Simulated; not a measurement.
Input

```yaml
crystal:
  lattice:
    - [5.5719007, 0.0, 0.0]
    - [-2.78595035, 4.8254075536, 0.0]
    - [0.0, 0.0, 3.42621724]
  atoms:
    - { symbol: Tl, position: [1.0, 1.0, 1.0] }
    - { symbol: Tl, position: [0.3333333333, 0.6666666667, 0.5] }
    - { symbol: Tl, position: [0.6666666667, 0.3333333333, 0.5] }
hamiltonian:
  xc: revpbe
  pseudopotentials:
    kind: paw
    paw:
      Tl: "pseudopotentials/Tl.paw"
basis:
  ecutwfc: 420
  fft_grid_basis: typed
kpoints:
  mp_grid: { grid: [7, 7, 10], shift: [0, 0, 0] }
magnetization:
  spin_polarized: false
scf:
  occupations: { method: fermi_dirac, width: 0.1 }
  lower_state_search: "off"
output:
  stress: true
```

Terminal output

```
Engine: dft, aarch64-unknown-linux-gnu
Pseudopotentials: kind: paw
Pseudopotential: Tl, paw, valence charge 13, recommended cutoff 420 eV (normal) 
Functional definition: revPBE
  parameter kappa = 1.245
  parameter beta = 0.06672455060314922
  exchange = pbe_x(kappa = kappa, mu = beta*pi^2/3)
  correlation = pbe_c(beta = beta)
Crystal: 3 atoms, lattice volume = 92.120 Å³
Basis set: ecut = 420 eV, 1811 PW (Γ)
Bands: 24, of which v1, the nominal top of the filled ones, is band 20 counted from 1 (19 counted from 0)
Symmetry: 24 space group operations
Space group: P6/mmm (ITA 191), of the structure as read, at distance tolerance 4.5e-5 Å
k-points: 48 of 490
Non-local potential: Tl, projectors of the file, l = 0: 2, l = 1: 2, l = 2: 2, l = 3: 1
PAW form: soft (Blöchl's): semilocal exchange-correlation on the pseudo side does not see the compensation charge
PAW frozen core: Tl, regenerated for the run's functional, and the local potential with it (the file was generated under x = pbe(κ = 0.804, μ = 0.2195149727645171), c = pbe(β = 0.06672455060314922))
PAW one-centre angular grid: Tl, 590 points (default); XC on 64 Gauss nodes
Initial density: superposition of atomic densities (neutral atoms: chi_scale 0, normalization atom), corrected by the library's trained network
Initial wavefunctions: pseudopotential atomic-orbital guess
Functional: x = revpbe(κ = 1.245, μ = 0.2195149727645171), c = pbe(β = 0.06672455060314922)
SCF iter   1: F=—  HF=-34364.349200 eV  |F-HF|=—  |Δ(HF+E_count)|=         —  Δρ=1.40e-3  dr2=1.87e-3  ethr=1.77e-3  ⟨swp⟩=5.6  Hψ=4957  notcnv=0
SCF iter   2: F=—  HF=-34364.345495 eV  |F-HF|=—  |Δ(HF+E_count)|=   3.70e-3  Δρ=7.10e-4  dr2=5.20e-4  ethr=4.81e-6  ⟨swp⟩=2.3  Hψ=2353  notcnv=0
SCF iter   3: F=—  HF=-34364.345427 eV  |F-HF|=—  |Δ(HF+E_count)|=   6.73e-5  Δρ=1.53e-4  dr2=2.38e-5  ethr=1.33e-6  ⟨swp⟩=2.0  Hψ=2095  notcnv=0
SCF iter   4: F=—  HF=-34364.345442 eV  |F-HF|=—  |Δ(HF+E_count)|=   1.51e-5  Δρ=5.59e-5  dr2=3.80e-6  ethr=6.10e-8  ⟨swp⟩=2.1  Hψ=1919  notcnv=0
SCF iter   5: F=—  HF=-34364.345442 eV  |F-HF|=—  |Δ(HF+E_count)|=   6.77e-7  Δρ=1.05e-5  dr2=1.24e-7  ethr=9.74e-9  ⟨swp⟩=2.0  Hψ=1979  notcnv=0
SCF iter   6: F=-34364.345442 eV  HF=-34364.345442 eV  |F-HF|=1.09e-9  |Δ(HF+E_count)|=   6.38e-8  Δρ=3.04e-6  dr2=8.68e-9  ethr=2.56e-10  ⟨swp⟩=4.0  Hψ=3944  notcnv=0
SCF 1 converged in 6 iterations: F = -34364.345442 eV  dr2 = 8.68e-9
SCF converged after 6 iterations
Free energy (F): -34364.345442 eV
Harris-Foulkes:  -34364.345442 eV  (|F-HF|=1.09e-9)
Internal energy: -34364.299894 eV  (E = F + TS)
E sigma→0 (E₀):  -34364.322668 eV
Entropy (-TS):   -0.045548 eV (-15.183 meV/atom)
Fermi energy:    9.680705 eV
--- Per-component energies (eV) ---
  E_band       = -9.494157
  E_kinetic    = 1000.661974
  E_local      = -2758.506519  (includes V_loc(G=0)·N_el)
  E_nonlocal   = 950.680528
  E_hartree    = 1020.302618
  E_xc         = -692.878149
  E_vxc        = -425.445993  (∫ρ·V_xc dr)
  E_paw        = -30523.730121  (= ΣΔE_a)
  E_vpaw       = -817.487547  (= ΣTr[D̂ρ^β])
  E_aug_tail   = 0.000103  (compensation charges beyond the density's cutoff)
  E_ewald      = -3361.039970
  E_core_change = 0.209642  (= ΣΔE_core)
  E_smearing   = -0.045548  (= −TS)
  E_closure    = 0.000000  (closes the sum)
  Σ components = -34364.345442   (vs F -34364.345442, Δ=0.00e0)
--- Stress (GPa, compression-positive) ---
        2.153735      -0.000000       0.000000
       -0.000000       2.153735       0.000000
        0.000000       0.000000       2.087237
  P = ⅓ Tr σ = 2.1316 GPa (21.316 kbar)
```

Time and hardware: the revPBE equation of state behind this (3 atoms in its input) took 2.7 s (wall time) on 2 threads of Arm Neoverse V1. The host was shared, so the time is rough. The program was a development build.
